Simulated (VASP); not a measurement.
# Co: electric field gradients

Co, P6_3/mmc (no. 194), 2 atoms in the cell. LDA, electric field gradients; PAW potentials Co_GW (LDA set).

## Input

INCAR:
```
ALGO = Normal ; EDIFF = 1E-8
ENCUT = 500 ; GGA = CA
ISMEAR = 1 ; ISPIN = 2
KPAR = 2 ; LASPH = T
LCHARG = F ; LEFG = T
LMAXMIX = 4 ; LORBIT = 11
LREAL = F ; LWAVE = F
MAGMOM = 2 2 ; NELM = 120
PREC = Accurate ; QUAD_EFG = 420
SIGMA = 0.05
```

KPOINTS:
```
Automatic mesh
0
Gamma
  25 25 14
  0 0 0
```

POSCAR:
```
Co
1.0
    2.4719999032      0.0000000000      0.0000000000
   -1.2359999516      2.1408147143      0.0000000000
    0.0000000000      0.0000000000      4.0211440800
Co
2
Direct
    0.6666666667      0.3333333333      0.7500000000
    0.3333333333      0.6666666667      0.2500000000
```

Commands:
```
cat potpaw_LDA.64/Co_GW/POTCAR > POTCAR
mpirun -np 2 vasp_std > vasp.out
```

## Result

Field gradients:

| Atoms | Vzz (V/Å²) | Cq (MHz) | Asymmetry |
|---|---|---|---|
| Co1, Co2 | -2.22 | -2.25 | 0.00 |

Isotopes: Co-59.

VASP 6.6.1 took 99 s on 2 cores (AMD EPYC 9R45 (Zen 5)), a shared host.
